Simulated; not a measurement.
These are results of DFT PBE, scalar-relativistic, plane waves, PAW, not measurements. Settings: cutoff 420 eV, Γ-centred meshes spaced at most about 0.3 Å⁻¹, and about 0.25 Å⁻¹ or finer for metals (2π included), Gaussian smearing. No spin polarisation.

These are static total energies at zero pressure.

Two relaxed structures of Ga₃S₂:

A.

```cif
data_structure
_symmetry_space_group_name_H-M 'I4/mmm'
_symmetry_Int_Tables_number 139
_cell_length_a 5.2079
_cell_length_b 5.2079
_cell_length_c 7.4593
_cell_angle_alpha 90.000
_cell_angle_beta 90.000
_cell_angle_gamma 90.000
_cell_volume 202.31
loop_
_atom_site_label
_atom_site_type_symbol
_atom_site_symmetry_multiplicity
_atom_site_Wyckoff_symbol
_atom_site_fract_x
_atom_site_fract_y
_atom_site_fract_z
_atom_site_occupancy
Ga1 Ga 4 c 0.00000 0.50000 0.00000 1
Ga2 Ga 2 b 0.50000 0.50000 0.00000 1
S1 S 4 e 0.50000 0.50000 0.32109 1
```

B.

```cif
data_structure
_symmetry_space_group_name_H-M 'P-6m2'
_symmetry_Int_Tables_number 187
_cell_length_a 4.3357
_cell_length_b 4.3357
_cell_length_c 6.7495
_cell_angle_alpha 90.000
_cell_angle_beta 90.000
_cell_angle_gamma 120.000
_cell_volume 109.88
loop_
_atom_site_label
_atom_site_type_symbol
_atom_site_symmetry_multiplicity
_atom_site_Wyckoff_symbol
_atom_site_fract_x
_atom_site_fract_y
_atom_site_fract_z
_atom_site_occupancy
Ga1 Ga 2 i 0.66667 0.33333 0.20723 1
Ga2 Ga 1 b 0.00000 0.00000 0.50000 1
S1 S 1 a 0.00000 0.00000 0.00000 1
S2 S 1 d 0.33333 0.66667 0.50000 1
```

Question: Which would you expect to be lower, and how large is the difference?

Answer: B is lower, by 70 meV/atom. A has space group I4/mmm (No. 139), 20.2 Å³/atom and no gap on its mesh; B has space group P-6m2 (No. 187), 22.0 Å³/atom and no gap. Counting S atoms around Ga (those within 1.25 times the shortest such distance or 1.15 times the sum of covalent radii, 1.27 where that leaves under three; a plus sign parts nearer from farther groups; the shortest distance is added where it exceeds 1.18 times the sum of covalent radii; a slash parts the counts of unlike sites), A has Ga 2/4+4 from 2.9 Å and B has Ga 3/3+3 from 2.9 Å. The lower one is the more open, so pressure narrows the difference. In A, around Ga on a site of symmetry mmm lie 2 Ga at 2.60 Å and 4 S at 2.93 Å; around Ga on a site of symmetry 4/mmm lie 2 S at 2.40 Å and 4 Ga at 2.60 Å; S is surrounded by 1 Ga at 2.40 Å, 1 S at 2.67 Å and 4 Ga at 2.93 Å. In B, around Ga on a site of symmetry 3m lie 1 Ga at 2.80 Å, 3 S at 2.87 Å, 3 S at 3.19 Å and 3 Ga at 3.19 Å; Ga on a site of symmetry -6m2 is surrounded by 3 S at 2.50 Å, 6 Ga at 3.19 Å and 2 S at 3.37 Å; around S on its first site lie 6 Ga at 2.87 Å and 2 Ga at 3.37 Å; 1 more site not described. Both come from invented guesses.

In I4/mmm, P-6m2 an odd number of electrons in the primitive cell allows no gap without spin; a larger cell or a magnetic state could open one. Cells relaxed within their symmetry can be saddle points.
